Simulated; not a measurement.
**GdZn (CsCl type): zero-pressure volume and bulk modulus with r²SCAN**

An exercise on one series of results from a longer session: the logs are not shown, and one member is left open.

Computed with an electronic-structure code (DFT r²SCAN with U = 4 eV on Gd 4f, scalar-relativistic, plane waves, PAW, unless a step's input says otherwise).

1 further run of the same task is left out (set aside as unsound or not needed).

## The system as given

Symmetry: Pm-3m, No. 221, cubic system. Conventional cell: a = 3.618 Å, b = 3.618 Å, c = 3.618 Å, α = 90.00°, β = 90.00°, γ = 90.00°. Gd (site symmetry m-3m) is surrounded by 8 Zn at 3.13 Å. Around Zn (site symmetry m-3m) lie 8 Gd at 3.13 Å.

As a file:

```xyz
2
Lattice="3.6180 0.0000 0.0000 0.0000 3.6180 0.0000 0.0000 0.0000 3.6180" Properties=species:S:1:pos:R:3 pbc="T T T"
Gd    0.0000    0.0000    0.0000
Zn    1.8090    1.8090    1.8090
```

An earlier run on this cell at PBE+U (U_eff = 6 eV on Gd 4f) gave -0.40 GPa at 23.680 Å³/atom (8×8×8 mesh), metallic, moments in the atoms' spheres Gd 7.28 μB.

The first run:

Contents of input.yaml:

```yaml
crystal:
  lattice:
    - [3.6180013998, 0.0, 0.0]
    - [0.0, 3.6180013998, 0.0]
    - [0.0, 0.0, 3.6180013998]
  atoms:
    - { symbol: Gd, position: [0.0, 0.0, 0.0], spin: 8.01 }
    - { symbol: Zn, position: [0.5, 0.5, 0.5] }
basis:
  ecutwfc: 500
  ecutrho_ratio: 4
kpoints:
  mp_grid: { grid: [8, 8, 8] }
hamiltonian:
  xc: r2scan
  hubbard: { sites: [{ species: Gd, l: f, u_eff: 4.0 }] }
scf:
  occupations: { method: gaussian, width: 0.05 }
  lower_state_search: "off"
output:
  forces: true
  stress: true
  eigenvalues: true
  populations: true
  hubbard: { sites: [{ species: Gd, l: f }] }
magnetization:
  spin_polarized: true
checkpoint:
  read: start.run
  write: ck
  compress: false
  write_wavefunctions: false
  write_every: 100000
```

start.run holds the state of a PBE+U run on this cell.

On the command line:

```sh
> dft run input.yaml --threads 4 --pin off --max-ram 6144MiB --backend cpu --events-out ev --progress --plain --runs-dir out
```

Steps of the session up to this table: At the given cell; Stepping to 23.449 Å³/atom; Stepping to 23.100 Å³/atom; Volume × 0.98 of the new zero; Volume × 1.02 of the new zero; Volume × 0.96 of the new zero; Volume × 1.04 of the new zero.

One of the session's tables, all rows but one given; the rest of the session is left out.

It belongs to the step «Energy and pressure against volume». 

```
volume (Å³/atom)  energy (meV/atom)  pressure (GPa)
          22.176               7.78            2.78
          22.638                  ?               ?
          23.100               0.00            0.00
          23.562               1.75           -1.18
          24.025               6.78           -2.24
```

**Question.** Estimate the row for volume (Å³/atom) = 22.638.

Worked estimate for «energy (meV/atom)». A straight line through the neighbours (22.176, 7.78) and (23.100, 0.00) gives 7.78 + (0.00 − 7.78) × (22.638 − 22.176) / (23.100 − 22.176) = 3.89; a parabola fitted to 3 rows on both sides gives 2.01.

The run gave: energy (meV/atom): 1.87; pressure (GPa): 1.32. In «energy (meV/atom)» the line misses by +2.02 and the parabola by +0.14.

Caveats from the session: Warnings in the runs' records: filled band counts differ across k points, stability check not made.

Wall-clock times with 2 atoms in the input, where recorded: PBE+U single point, 1.6 s; r2SCAN+U single point (7 runs), 4.1 to 5.8 s each. They ran on 4 threads of Intel Xeon Platinum 8488C (Sapphire Rapids). The times give a sense of scale, and aren't a controlled comparison. The hosts were shared with other jobs. The program was a development build.
